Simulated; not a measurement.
The calculation used DFT PBE, scalar-relativistic, plane waves, PAW. Cutoff 420 eV, Γ-centred meshes of about 0.25 Å⁻¹ or finer for metals and 0.3 Å⁻¹ for insulators (2π included), Gaussian smearing. No spin polarisation.

Relaxed forms of Tl₂SbBr₂Cl:

Cell 1.

```cif
data_structure
_symmetry_space_group_name_H-M 'R-3m:H'
_symmetry_Int_Tables_number 166
_cell_length_a 4.1036
_cell_length_b 4.1036
_cell_length_c 43.1133
_cell_angle_alpha 90.000
_cell_angle_beta 90.000
_cell_angle_gamma 120.000
_cell_volume 628.74
loop_
_atom_site_label
_atom_site_type_symbol
_atom_site_symmetry_multiplicity
_atom_site_Wyckoff_symbol
_atom_site_fract_x
_atom_site_fract_y
_atom_site_fract_z
_atom_site_occupancy
Tl1 Tl 6 c 0.33333 0.66667 0.95046 1
Sb1 Sb 3 b 0.66667 0.33333 0.83333 1
Br1 Br 6 c 0.66667 0.33333 0.76865 1
Cl1 Cl 3 a 0.00000 0.00000 0.00000 1
```

Cell 2.

```cif
data_structure
_symmetry_space_group_name_H-M 'Amm2'
_symmetry_Int_Tables_number 38
_cell_length_a 8.2907
_cell_length_b 6.3788
_cell_length_c 11.5395
_cell_angle_alpha 90.000
_cell_angle_beta 90.000
_cell_angle_gamma 90.000
_cell_volume 610.26
loop_
_atom_site_label
_atom_site_type_symbol
_atom_site_symmetry_multiplicity
_atom_site_Wyckoff_symbol
_atom_site_fract_x
_atom_site_fract_y
_atom_site_fract_z
_atom_site_occupancy
Tl1 Tl 4 c 0.72232 0.50000 0.29708 1
Sb1 Sb 2 b 0.50000 0.00000 0.34647 1
Br1 Br 4 c 0.26703 0.00000 0.19551 1
Cl1 Cl 2 a 0.00000 0.50000 0.43933 1
```

**Question.** How do gap and energy differ between these forms?

**Answer.** Gaps on the mesh: 1.31 eV for cell 2, none for cell 1. Lowest in energy is cell 1; cell 2 lies 70 meV/atom higher. The widest gap doesn't belong to the lowest form. Counting Br or Cl atoms around Sb and Tl (for each partner element, those within 1.25 times its shortest distance or 1.15 times the sum of covalent radii, where it is the nearest in units of that sum or under 1.3; the shortest distance is added where it is long for a bond): cell 1 (R-3m, 34.9 Å³/atom) has Tl 6 from 3.2 Å, Sb 2; cell 2 (Amm2, 50.9 Å³/atom) has Tl 3, Sb 2.

Gaps are read on each cell's k mesh and can be smaller between its points; Kohn–Sham gaps at this level usually fall short of measured ones, and a small gap can close altogether. Weakly bound directions are ill-defined at this level, which has no dispersion term (Amm2), and this can change margins and order among such cells. These runs have no spin–orbit coupling, which can matter for Sb and Tl. Cells relaxed within their symmetry can be saddle points. Some candidate types were left out of the draw beforehand, so a known form may be missing.

Time and hardware: of two of the runs behind this (PBE cell relaxation; inputs of 6 atoms), the shorter took 2.5 min of wall time and the longer 12 min, on one thread of Arm Neoverse N1. Launch command: `dft run input.yaml --threads 1 --pin off --max-ram 2560MiB --backend cpu --events-out ev --progress --plain --runs-dir out`. The hosts were shared, so the times are rough. The program was a development build.
